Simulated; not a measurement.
Could BiW exist in this structure?

Plane-wave DFT with scalar-relativistic PAW potentials. The crystal relaxes under PBE to P-6m2 with a = 3.370 Å, c = 4.290 Å, 21.09 Å³/atom. No spin polarisation. The structure is a made-up candidate, not known to be the stable one.

```cif
data_structure
_symmetry_space_group_name_H-M 'P-6m2'
_symmetry_Int_Tables_number 187
_cell_length_a 3.3695
_cell_length_b 3.3695
_cell_length_c 4.2899
_cell_angle_alpha 90.000
_cell_angle_beta 90.000
_cell_angle_gamma 120.000
_cell_volume 42.18
loop_
_atom_site_label
_atom_site_type_symbol
_atom_site_symmetry_multiplicity
_atom_site_Wyckoff_symbol
_atom_site_fract_x
_atom_site_fract_y
_atom_site_fract_z
_atom_site_occupancy
Bi1 Bi 1 e 0.66667 0.33333 0.00000 1
W1 W 1 b 0.00000 0.00000 0.50000 1
```

Problem. Test it against the elements, against displacements at the zone centre and against strain.

Solution.
- Energy over the elements: 1.269 eV/atom (PBE, standard states in the same functional, gases uncorrected)
- Optical modes at Γ: all 3 real, 113 to 151 cm⁻¹ (PBE, no gap at this level, so no LO-TO term)
- Least eigenvalue of the elastic tensor: 52 GPa (PBE, smearing 0.15 eV on a cell relaxed with it; where the run has no gap this value hangs on mesh and smearing)

It fails: it lies above its elements. It is a local minimum against these distortions, so it could at most be metastable.

Spin-orbit coupling is left out, which matters for the bands of heavy elements.

Timing: 5 timed runs behind this took 3.5 s to 9.2 min of wall time each (median 23 s), on one thread (processor not recorded). Of these: PBE cell relaxation (2 atoms), 22 s; PBE phonon run, 58 s; PBE elastic-constant run (2 atoms), 9.2 min. The times give a sense of scale, and aren't a controlled comparison. The program was a development build.
